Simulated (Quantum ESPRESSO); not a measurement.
Crystal: HPbNO4.

```
CELL_PARAMETERS angstrom
3.85404 0.14384 0.09012
-0.25320 5.52698 0.16471
-0.48197 -1.92720 5.72025
ATOMIC_POSITIONS crystal
H 0.10913 0.65718 0.54463
Pb 0.61029 0.52127 0.15100
N 0.91580 0.96263 0.95867
O 0.01384 0.13639 0.88084
O 0.72398 0.01057 0.12858
O 0.00389 0.73732 0.87043
O 0.11927 0.59324 0.37651
```

The cell was built by a generator and needn't be a form met in nature.

Program: Quantum ESPRESSO 7.5. Alike in all runs: potentials or basis SG15 PBE 1.2; no spin polarisation; cell as given; cutoff (eV) 1197.

Problem. Order these runs on this cell by their band gap on the k mesh, lowest first.
A. level r2SCAN; k mesh 4 × 3 × 3; smearing fermi-dirac 0.05 eV; SCF threshold 1e-08 Ry; symmetry off; mesh quality not flagged
B. level PBE; k mesh 3 × 2 × 2; smearing fermi-dirac 0.05 eV; SCF threshold 1.4e-09 Ry; mesh quality coarse
C. level PBE0; k mesh 3 × 2 × 2; smearing fixed; q mesh for exact exchange 3 × 2 × 2; cutoff for exact exchange 2394.6 eV; SCF threshold 1e-07 Ry; mesh quality coarse

Solution. B (3.16 eV), A (3.71 eV), C (5.32 eV).

Caveats: some runs use coarse meshes; spin-orbit coupling is left out, which as a rule narrows the gap of such compounds by several tenths of an eV; an odd mesh through Γ misses points on the zone boundary, where band edges often lie (some runs); the mesh is coarse for exact exchange, which widens gaps (some runs); the mesh misses the band edges, which the band path finds closer together (some runs).

A k mesh can miss the band edges, odd and even meshes differently.

Wall time of the runs with 7 atoms in the input: PBE single point, 28 s on 4 MPI ranks of Arm Neoverse N1; r2SCAN band structure, 5.6 min on 4 MPI ranks of Intel Xeon Platinum 8375C (Ice Lake); PBE0 single point, 7.2 min on 4 MPI ranks of Arm Neoverse N1. Launch command of the longest: `OMP_NUM_THREADS=1 mpirun -n 4 pw.x -in pw.in > pw.out`. This isn't a like-for-like benchmark. The hosts were shared with other jobs, which can slow a run.
